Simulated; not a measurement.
# BW: the cost of one run

Computed with an electronic-structure code (DFT PBE, scalar-relativistic, plane waves, PAW, unless a step's input says otherwise).

## (1) The system as given

The structure is hexagonal, space group P6mm (No. 183). The conventional cell has a = 3.458 Å, b = 3.458 Å, c = 2.847 Å, α = 90.00°, β = 90.00°, γ = 120.00°. B (site symmetry 6mm) has 2 W at 1.34 to 1.51 Å as nearest neighbours. W (site symmetry 6mm) is surrounded by 2 B at 1.34 to 1.51 Å.

As a file:

```cif
data_structure
_symmetry_space_group_name_H-M 'P 1'
_symmetry_Int_Tables_number 1
_cell_length_a 3.4582
_cell_length_b 3.4582
_cell_length_c 2.8474
_cell_angle_alpha 90.000
_cell_angle_beta 90.000
_cell_angle_gamma 120.000
_cell_volume 29.49
loop_
_atom_site_label
_atom_site_type_symbol
_atom_site_fract_x
_atom_site_fract_y
_atom_site_fract_z
_atom_site_occupancy
B1 B 0.00000 0.00000 0.87535 1
W1 W 0.00000 0.00000 0.40417 1
```

A structure generator made this guess: random cell by space group and Wyckoff sites (P6mm, No. 183). Its size is a rough estimate.

## (2) Probe: one point on a coarse mesh

input.yaml

```yaml
crystal:
  lattice:
    - [3.45816804, 0.0, 0.0]
    - [-1.72908402, 2.99486137, 0.0]
    - [0.0, 0.0, 2.84738085]
  atoms:
    - { symbol: B, position: [0.0, 0.0, 0.87535129] }
    - { symbol: W, position: [0.0, 0.0, 0.40417023] }
basis:
  ecutwfc: 420
kpoints:
  mp_grid: { grid: [6, 6, 6] }
hamiltonian:
  xc: pbe
scf:
  occupations: { method: gaussian, width: 0.1 }
  lower_state_search: "off"
output:
  forces: true
  stress: true
  eigenvalues: true
```

Launch:

```sh
$ dft run input.yaml --threads 1 --pin off --max-ram 2560MiB --backend cpu --events-out ev --progress --plain --runs-dir out
```

**Question.** How long does this run take on 1 thread of Intel Xeon Platinum 8259CL at 2.50GHz (Skylake/Cascade Lake), shared host, and how much memory does it need?

About 1.4 s, with a peak of 0.35 GiB.
